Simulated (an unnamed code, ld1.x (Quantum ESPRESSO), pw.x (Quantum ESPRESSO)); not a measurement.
## Gd (Z = 64): does the PAW potential hold in the solid?

| Property | Result |
| --- | --- |
| Element | Gd |
| Generator | ld1.x (Quantum ESPRESSO) 7.5 |
| Type | PAW |
| Functional | LDA (PW92) |
| Relativity | scalar-relativistic |
| Frozen core | [Kr] 4d10 |
| Valence charge | 18 |
| Reference configuration | 4f8 5s2 5p6 5d0 6s2 6p0 |
| Partial waves | 5s (bound): rcut 2.16, rcutus 2.90 bohr; 6s (bound): rcut 2.16, rcutus 2.90 bohr; 5p (bound): rcut 3.32, rcutus 3.76 bohr; 6p (bound, empty): rcut 3.32, rcutus 3.76 bohr; 5d (bound, empty): rcut 3.94, rcutus 4.38 bohr; 5d channel at 3.55 Ry: rcut 3.94, rcutus 4.38 bohr; 4f (bound): rcut 1.42, rcutus 1.78 bohr; 4f channel at 0.1 Ry: rcut 1.42, rcutus 1.78 bohr |
| Local potential | all-electron potential smoothed inside 3.76 bohr (lloc = -1) |
| Core correction | Bessel-smoothed model core, default radius (core density twice the valence density) |
| Augmentation charge | BESSEL, radius 1.48 bohr |

Atomic tests: cutoffs needed: 45 Ry and 70 Ry (the cutoffs (Ry, on a coarse ladder) from which the occupation-weighted sum of valence levels, in a spherical-Bessel basis at the reference potential, stays within 10 and 1 mRy of its value at 400 Ry); ghost test: no extra level below or beside the all-electron valence levels (s, p, d, f tested) (spherical-Bessel basis up to 400 Ry, 20 bohr box); configuration tests: test run stopped at test 1 of 9 (negative rho).

Crystal test: sc Gd in pw.x 7.5, no spin, 13³ k-points, Fermi–Dirac smearing 0.01 Ry, cutoffs 85/680 Ry. The lattice is a test structure that the element need not adopt, and mesh and smearing are coarse. Spin polarisation and strong correlation are left out, which matters for this element.

pw.x input:

```
&control
  calculation='scf', prefix='x', pseudo_dir='./', outdir='./tmp', tstress=.true., disk_io='none'
/
&system
  ibrav=0, nat=1, ntyp=1, ecutwfc=85, ecutrho=680, nbnd=17,
  occupations='smearing', smearing='fd', degauss=0.01
/
&electrons
  conv_thr=1e-09, mixing_beta=0.4, electron_maxstep=70
/
ATOMIC_SPECIES
Gd 1.0 Gd.UPF
CELL_PARAMETERS angstrom
  2.54895510 0.00000000 0.00000000
  0.00000000 2.54895510 0.00000000
  0.00000000 0.00000000 2.54895510
ATOMIC_POSITIONS crystal
Gd 0.0000 0.0000 0.0000
K_POINTS automatic
13 13 13 0 0 0
```

```bash
pw.x < Gd.scf.in > Gd.scf.out
```

Task: How does the run end?

Result: Failed (cdiaghg: S matrix not positive definite). The largest radius (4.38 bohr) exceeds half the bond length (2.41 bohr), so the spheres overlap, which is one possible source of error among others. Atomic configuration tests: test run stopped at test 1 of 9 (negative rho). The log shows:

```
Message from routine setup:
     using ibrav=0 with symmetry is DISCOURAGED, use correct ibrav instead
     lattice parameter (alat)  =       4.8168  a.u.
     unit-cell volume          =     111.7592 (a.u.)^3
     number of electrons       =        18.00
     number of Kohn-Sham states=           17
     kinetic-energy cutoff     =      85.0000  Ry
     charge density cutoff     =     680.0000  Ry
     scf convergence threshold =      1.0E-09
     Exchange-correlation= SLA  PW   NOGX NOGC
     number of k points=    84  Fermi-Dirac smearing, width (Ry)=  0.0100
     iteration #  1     ecut=    85.00 Ry     beta= 0.40
     Error in routine cdiaghg (57):
     S matrix not positive definite
```
